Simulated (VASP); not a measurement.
## BeTe in VASP 6.6.1, single-point calculation

INCAR

```
IBRION = -1
EDIFF = 1E-7
NSW = 0
LCHARG = .FALSE.
ISYM = 0
ISMEAR = -1
NBANDS = 11
NELM = 77
ENCUT = 520
GGA = PS
SIGMA = 0.005
PREC = Accurate
LASPH = .TRUE.
ISIF = 2
LREAL = .FALSE.
LWAVE = .FALSE.
```

KPOINTS

```
KPOINTS created by Atomic Simulation Environment
0
Gamma
4 4 4
0 0 0
```

POSCAR

```
Be Te
 1.0000000000000000
     3.3938999999999999   -0.0782000000000000    0.0116000000000000
    -0.0782000000000000    3.2810999999999999    0.0821000000000000
     0.0116000000000000    0.0821000000000000    3.3885999999999998
 Be  Te
   1   1
Cartesian
  3.2799549400000001  0.0811195600000000  3.3430514899999997
  1.6793644999999999  1.6179945800000000  1.9613965400000000
```

The recommended PBE PAW datasets give the neutral cell 8 valence electrons.

Command

```
mpirun -np 1 vasp_std
```

OSZICAR

```
N       E                     dE             d eps       ncg     rms          rms(c)
DAV:   1     0.186682191474E+02    0.18668E+02   -0.32955E+03   792   0.594E+02
DAV:   2    -0.513966641383E+01   -0.23808E+02   -0.23014E+02  1009   0.932E+01
DAV:   3    -0.612958763403E+01   -0.98992E+00   -0.95523E+00  1039   0.191E+01
DAV:   4    -0.613784570239E+01   -0.82581E-02   -0.82528E-02   938   0.203E+00
DAV:   5    -0.613796315012E+01   -0.11745E-03   -0.11745E-03   992   0.260E-01    0.740E+00
DAV:   6    -0.612000060195E+01    0.17963E-01   -0.21979E-02   937   0.570E-01    0.448E+00
DAV:   7    -0.611486168857E+01    0.51389E-02   -0.22481E-02   975   0.660E-01    0.345E-01
DAV:   8    -0.611443576765E+01    0.42592E-03   -0.24655E-03   903   0.261E-01    0.160E-01
DAV:   9    -0.611442794223E+01    0.78254E-05   -0.10604E-04  1053   0.604E-02    0.727E-02
DAV:  10    -0.611442120611E+01    0.67361E-05   -0.15223E-05   894   0.186E-02    0.101E-02
DAV:  11    -0.611442064441E+01    0.56169E-06   -0.15747E-06   924   0.660E-03    0.543E-03
DAV:  12    -0.611442061381E+01    0.30604E-07   -0.16426E-07   599   0.206E-03
   1 F= -.61144206E+01 E0= -.61141147E+01  d E =-.611742E-03
```

From OUTCAR

```
k-points           NKPTS =     36   k-points in BZ     NKDIM =     36   number of bands    NBANDS=     11

   NELECT =       8.0000    total number of electrons

   dimension x,y,z NGX =    28 NGY =   24 NGZ =   28
   dimension x,y,z NGXF=    56 NGYF=   48 NGZF=   56

  energy-cutoff  :      520.00
  volume of cell :       37.69
      direct lattice vectors                 reciprocal lattice vectors
     3.393900000 -0.078200000  0.011600000     0.294812889  0.007055945 -0.001180170
    -0.078200000  3.281100000  0.082100000     0.007055945  0.305129592 -0.007416924
     0.011600000  0.082100000  3.388600000    -0.001180170 -0.007416924  0.295290863

 k-points in reciprocal lattice and weights: KPOINTS created by Atomic Simulation Env
   0.00000000  0.00000000  0.00000000       0.016
   0.25000000 -0.00000000  0.00000000       0.031
   0.50000000 -0.00000000  0.00000000       0.016
  -0.00000000  0.25000000  0.00000000       0.031
   0.25000000  0.25000000  0.00000000       0.031
   0.50000000  0.25000000  0.00000000       0.031
  -0.25000000  0.25000000  0.00000000       0.031
  -0.00000000  0.50000000  0.00000000       0.016
   ...

 E-fermi :   8.1897

 k-point     1 :       0.0000    0.0000    0.0000
  band No.  band energies     occupation
      1      -6.2860      2.00000
      2       6.2700      2.00000
      3       6.4528      2.00000
      4       7.2246      2.00000
      5       8.5425      0.00000
      6      11.3019      0.00000
      7      11.9595      0.00000
      8      15.9500      0.00000
      9      16.4340      0.00000
     10      17.1781      0.00000
     11      21.6040      0.00000

 k-point     2 :       0.2500   -0.0000    0.0000
  band No.  band energies     occupation
      1      -5.6845      2.00000
      2       2.5591      2.00000
      3       7.1149      2.00000
      4       7.8628      2.00000
      5       9.7996      0.00000
      6      12.3484      0.00000
      7      14.0422      0.00000
      8      14.4447      0.00000
      9      14.7404      0.00000
     10      16.3170      0.00000
     11      18.7166      0.00000

 k-point     3 :       0.5000   -0.0000    0.0000
  band No.  band energies     occupation
      1      -4.7830      2.00000
      2       0.1318      2.00000
      3       8.1637      1.98891
      4       8.9796      0.00000
      5      11.1562      0.00000
      6      11.2896      0.00000
      7      12.1602      0.00000
      8      13.1410      0.00000
      9      14.2578      0.00000
     10      15.7549      0.00000
     11      21.8944      0.00000

 k-point     4 :      -0.0000    0.2500    0.0000
  band No.  band energies     occupation
      1      -5.5922      2.00000
      2       2.9005      2.00000
      3       7.0943      2.00000
      4       7.2827      2.00000
      5       9.5184      0.00000
      6      11.9643      0.00000
      7      13.8037      0.00000
      8      14.2110      0.00000
      9      15.2469      0.00000
     10      17.3216      0.00000
     11      18.9102      0.00000

 k-point     5 :       0.2500    0.2500    0.0000
  band No.  band energies     occupation
      1      -4.9467      2.00000
      2       3.0241      2.00000
      3       3.5016      2.00000
      4       7.9779      2.00000
      5      10.8483      0.00000
      6      11.1751      0.00000
      7      13.6986      0.00000
      8      14.9924      0.00000
      9      16.4795      0.00000
     10      18.0151      0.00000
     11      18.4129      0.00000

 ...

  Total        0.6490694     -1.5722039      0.4863336     -0.2324963     -0.0259491      0.1985575
  in kB       27.5912735    -66.8327772     20.6735439     -9.8831813     -1.1030683      8.4404756
  external PRESSURE =      -6.1893199 kB  Pullay stress =       0.0000000 kB

 POSITION                                       TOTAL-FORCE (eV/Angst)
 -----------------------------------------------------------------------------------
      3.27995      0.08112      3.34305        -0.000702     -0.020851      0.034315
      1.67936      1.61799      1.96140         0.000702      0.020851     -0.034315
 -----------------------------------------------------------------------------------
    total drift:                                0.000025     -0.000018      0.000073

  FREE ENERGIE OF THE ION-ELECTRON SYSTEM (eV)
  ---------------------------------------------------
  free  energy   TOTEN  =        -6.1144206138 eV

  energy  without entropy=       -6.1138088714  energy(sigma->0) =       -6.11411474
```

It converged. Results: gap between bands v and c on the k mesh -2.68 eV (bands overlap: a metal); least direct gap on the k mesh 0.05 eV; pressure -0.6 GPa; largest force 0.04 eV/Å. Band v is the last that the valence electrons fill when counted band by band, and c is the next.

These settings aren't sound, so the numbers aren't properties of the crystal.

On sound settings PBEsol gives a gap of -2.51 eV on its mesh and a pressure of 0.0 GPa for the intended cell.

The run took about 8.7 s on one core of a shared host (Intel Xeon Platinum 8488C) and held 0.15 GiB at most.
